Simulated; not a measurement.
An input:

```yaml
crystal:
  lattice:
    - [3.7734675286, 0.0, 0.0]
    - [-1.8867337643, 3.2679187401, 0.0]
    - [0.0, 0.0, 2.3711840522]
  atoms:
    - { symbol: Fe, position: [0.0, 0.0, 0.0] }
    - { symbol: Fe, position: [0.3333333333, 0.6666666667, 0.5] }
    - { symbol: Fe, position: [0.6666666667, 0.3333333333, 0.5] }
hamiltonian:
  xc: lda
  pseudopotentials:
    kind: paw
    paw:
      Fe: "pseudopotentials/Fe.paw"
basis:
  ecutwfc: 420
  fft_grid_basis: typed
kpoints:
  mp_grid: { grid: [13, 13, 17], shift: [0, 0, 0] }
magnetization:
  spin_polarized: false
scf:
  occupations: { method: fermi_dirac, width: 0.1 }
```

Terminal output

```
Warning: the record states the generating functional pbe (its physics header spells it `PBE`), which answers neither for hamiltonian.xc's functional nor for the lda family's — results may be inconsistent (PPs are generated against a specific XC)
Engine: dft, aarch64-unknown-linux-gnu
Pseudopotentials: kind: paw
Pseudopotential: Fe, paw, valence charge 16, recommended cutoff 420 eV (normal) 
Functional definition: SPW92
  exchange = slater_x
  correlation = pw_c
Crystal: 3 atoms, lattice volume = 29.240 Å³
Basis set: ecut = 420 eV, 559 PW (Γ)
Bands: 29, of which v1, the nominal top of the filled ones, is band 24 counted from 1 (23 counted from 0)
Symmetry: 24 space group operations
Space group: P6/mmm (ITA 191), of the structure as read, at distance tolerance 3.1e-5 Å
k-points: 189 of 2873
Non-local potential: Fe, projectors of the file, l = 0: 3, l = 1: 2, l = 2: 3, l = 3: 1
PAW form: soft (Blöchl's): semilocal exchange-correlation on the pseudo side does not see the compensation charge
PAW frozen core: Fe, regenerated for the run's functional, and the local potential with it (the file was generated under x = pbe(κ = 0.804, μ = 0.2195149727645171), c = pbe(β = 0.06672455060314922))
PAW one-centre angular grid: Fe, 590 points (default); XC on 64 Gauss nodes
Initial density: superposition of atomic densities (neutral atoms: chi_scale 0, normalization atom), corrected by the library's trained network
Initial wavefunctions: pseudopotential atomic-orbital guess
Functional: x = slater, c = lda
SCF iter   1: F=—  HF=-13259.841909 eV  |F-HF|=—  |Δ(HF+E_count)|=         —  Δρ=4.97e-2  dr2=6.93e-1  ethr=1.77e-3  ⟨swp⟩=5.3  Hψ=40132  notcnv=0  defer=152
automatic band count: the SCF goes on with 34 bands, as 29 were too few: the levels above may hold too much charge
SCF iter   2: F=—  HF=-13259.819569 eV  |F-HF|=—  |Δ(HF+E_count)|=   2.23e-2  Δρ=3.37e-2  dr2=3.69e-1  ethr=1.44e-3  ⟨swp⟩=2.0  Hψ=8969  notcnv=0  defer=187
SCF iter   3: F=—  HF=-13259.806650 eV  |F-HF|=—  |Δ(HF+E_count)|=   1.29e-2  Δρ=8.02e-3  dr2=1.78e-2  ethr=7.69e-4  ⟨swp⟩=1.0  Hψ=6232  notcnv=0  defer=198
SCF iter   4: F=—  HF=-13259.805301 eV  |F-HF|=—  |Δ(HF+E_count)|=   1.35e-3  Δρ=1.01e-3  dr2=1.06e-4  ethr=3.70e-5  ⟨swp⟩=1.0  Hψ=6223  notcnv=0  defer=198
SCF iter   5: F=—  HF=-13259.805373 eV  |F-HF|=—  |Δ(HF+E_count)|=   7.21e-5  Δρ=3.36e-4  dr2=1.36e-5  ethr=2.20e-7  ⟨swp⟩=2.0  Hψ=8677  notcnv=0  defer=198
SCF iter   6: F=—  HF=-13259.805372 eV  |F-HF|=—  |Δ(HF+E_count)|=   1.06e-6  Δρ=6.88e-5  dr2=8.78e-7  ethr=2.83e-8  ⟨swp⟩=2.4  Hψ=9876  notcnv=0  defer=198
SCF iter   7: F=-13259.805372 eV  HF=-13259.805372 eV  |F-HF|=6.39e-8  |Δ(HF+E_count)|=   1.30e-7  Δρ=1.62e-5  dr2=6.44e-8  ethr=2.08e-10  ⟨swp⟩=3.2  Hψ=16404  notcnv=0
SCF 1 converged in 7 iterations: F = -13259.805372 eV  dr2 = 6.44e-8
SCF converged after 7 iterations
Free energy (F): -13259.805372 eV
Harris-Foulkes:  -13259.805372 eV  (|F-HF|=6.39e-8)
Internal energy: -13259.644367 eV  (E = F + TS)
E sigma→0 (E₀):  -13259.724869 eV
Entropy (-TS):   -0.161004 eV (-53.668 meV/atom)
Fermi energy:    21.970383 eV
--- Per-component energies (eV) ---
  E_band       = -485.753214
  E_kinetic    = 1073.401699
  E_local      = -5653.426702  (includes V_loc(G=0)·N_el)
  E_nonlocal   = 653.520275
  E_hartree    = 2395.653998
  E_xc         = -358.468115
  E_vxc        = -464.037927  (∫ρ·V_xc dr)
  E_paw        = -3910.292438  (= ΣΔE_a)
  E_vpaw       = -886.523229  (= ΣTr[D̂ρ^β])
  E_aug_tail   = 0.002503  (compensation charges beyond the density's cutoff)
  E_ewald      = -7461.240193
  E_core_change = 1.204607  (= ΣΔE_core)
  E_smearing   = -0.161004  (= −TS)
  E_closure    = 0.000000  (closes the sum)
  Σ components = -13259.805372   (vs F -13259.805372, Δ=0.00e0)
```

The run behind this (3 atoms in its input) took 4.4 s of wall time on 2 threads of Arm Neoverse V1. The host was shared with other jobs. The program was a development build.
